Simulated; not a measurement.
**¹¹⁵In NMR of the central transition in In₂O₃ at a changed volume**

Cell: an entry of the Crystallography Open Database (COD), relaxed with PBE at fixed cell and then changed (volume scaled by 0.98, ions relaxed).

Space group R-3c:H (No. 167); a = 5.4502, c = 14.4126 Å, γ = 120.00°.

```csv
site,Wyckoff,site symmetry,x,y,z
In,12c,3.,0.0000,0.0000,0.8582
O,18e,.2,0.9620,0.3333,0.0833
```

One atom of each set is listed; the run and its k-mesh use a cell of 10 atoms with edges of 5.74, 5.74, 5.74 Å.

Computed with an electronic-structure code: DFT, PBE, plane waves and PAW, scalar-relativistic, 420 eV cutoff, Γ-centred 7×7×7 k-points, Fermi–Dirac smearing 0.02 eV.

¹¹⁵In has I = 9/2 and Q = 772.0 mb (Pyykkö 2018); at 11.7 T its Larmor frequency is ν₀ = 109.8 MHz (from the bare nuclear moment; shielding lowers the observed one by a per cent or two). Only the quadrupole interaction is simulated: positions count from each site's isotropic chemical shift, and shift anisotropy, dipolar and J coupling are left out.

Simulated pattern of one In site (static powder, Gaussian broadening 20 kHz):

| offset (kHz) | height |
| --- | --- |
| -403.0 | 0 |
| -382.2 | 20 |
| -361.4 | 100 |
| -340.6 | 68 |
| -319.8 | 49 |
| -299.0 | 41 |
| -278.1 | 36 |
| -257.3 | 33 |
| -236.5 | 31 |
| -215.7 | 29 |
| -194.9 | 28 |
| -174.1 | 27 |
| -153.2 | 26 |
| -132.4 | 26 |
| -111.6 | 25 |
| -90.8 | 25 |
| -70.0 | 25 |
| -49.2 | 25 |
| -28.4 | 24 |
| -7.5 | 24 |
| 13.3 | 20 |
| 34.1 | 20 |
| 54.9 | 21 |
| 75.7 | 22 |
| 96.5 | 23 |
| 117.4 | 26 |
| 138.2 | 29 |
| 159.0 | 34 |
| 179.8 | 48 |
| 200.6 | 71 |
| 221.4 | 14 |
| 242.2 | 0 |

Question: Which |C_Q| and η does the pattern imply?

Answer: The pattern spans 574 kHz before broadening and its centre of gravity is at -110 kHz, which fixes P_Q; the places of the horns and steps fix η. That gives P_Q = 93.4 MHz, |C_Q| = 93.4 MHz and η = 0.00. The sign of C_Q can't be read from the pattern.

An axis of threefold or higher order runs through In, so V_zz lies along it and η is zero.

Without spin–orbit coupling (the program notes it for In) the gradients can shift by some per cent, and by up to a factor of two, as the program warns. At this changed cell the PBE pressure is 12 GPa.

Time and hardware: the run behind this (10 atoms in its input) took 8.5 s of wall time on 4 threads of Arm Neoverse V2, with a peak memory of 0.64 GiB. Launch command: `dft run input.yaml --threads 4 --pin off --max-ram 8192MiB --backend cpu --events-out ev --progress --plain --runs-dir out`. The host was shared with other jobs. The program was a development build.
